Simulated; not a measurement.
The elements of this relaxed trial crystal are hidden behind letters.

```
lattice vectors (Å)
   2.8495    0.0000    0.0000
  -1.4248    2.4677    0.0000
   0.0000    0.0000   11.1512
fractional positions
X 0.6667 0.3333 0.8737
X 0.6667 0.3333 0.1263
X 0.6667 0.3333 0.3810
X 0.6667 0.3333 0.6190
Z 0.0000 0.0000 0.5000
Q 0.0000 0.0000 0.0000
Q 0.0000 0.0000 0.2504
Q 0.0000 0.0000 0.7496
```

The calculation used DFT PBE, scalar-relativistic, plane waves, PAW. Cutoff 420 eV, Γ-centred 18×18×4 mesh (8-atom cell), Gaussian smearing of 0.10 eV, collinear spin.

* Space group: P-6m2 (No. 187)
* Conventional cell: a = 2.850 Å, c = 11.151 Å
* Volume per atom: 9.80 Å³
* Density: 5.37 g/cm³
* Energy over the elements: −2.20 eV/atom
* Gap on the 18×18×4 mesh of the 8-atom cell: 0 eV (a metal)
* Net moment per atom: 0.00 μB

Energies are uncorrected and count from the elements' standard states at the same level.

**Question.** X is a d-block element of period 4, Z is a p-block element of period 2 and Q is a p-block element of period 2. Which elements are they?

**Answer.** X = Ti, Z = N, Q = O, so the formula is Ti4NO3. Density times volume gives a mean mass of 5.37 × 9.80/1.6605 = 31.7 u per atom, and this set has 31.7 u. Around Ti on its first site lie 6 O at 2.15–2.17 Å and 8 Ti at 2.82–2.85 Å; N is surrounded by 6 Ti at 2.11 Å; O on a site of symmetry -6m2 is surrounded by 6 Ti at 2.17 Å; 2 more sites not described. Other sets within the hints have nearly the same mass, so mass alone doesn't settle it; this one was computed.

A structure relaxed within its symmetry needn't be a true minimum.

Wall time of the runs with 8 atoms in the input, where recorded: PBE single point, 39 s; PBE cell relaxation (2 runs), 4 to 20 min each. They ran on one thread of Intel Xeon at 2.5 GHz (Skylake/Cascade Lake). Launch command: `dft run input.yaml --threads 1 --pin off --max-ram 2560MiB --backend cpu --events-out ev --progress --plain --runs-dir out`. This isn't a like-for-like benchmark. The hosts were shared, so the times are rough. The program was a development build.
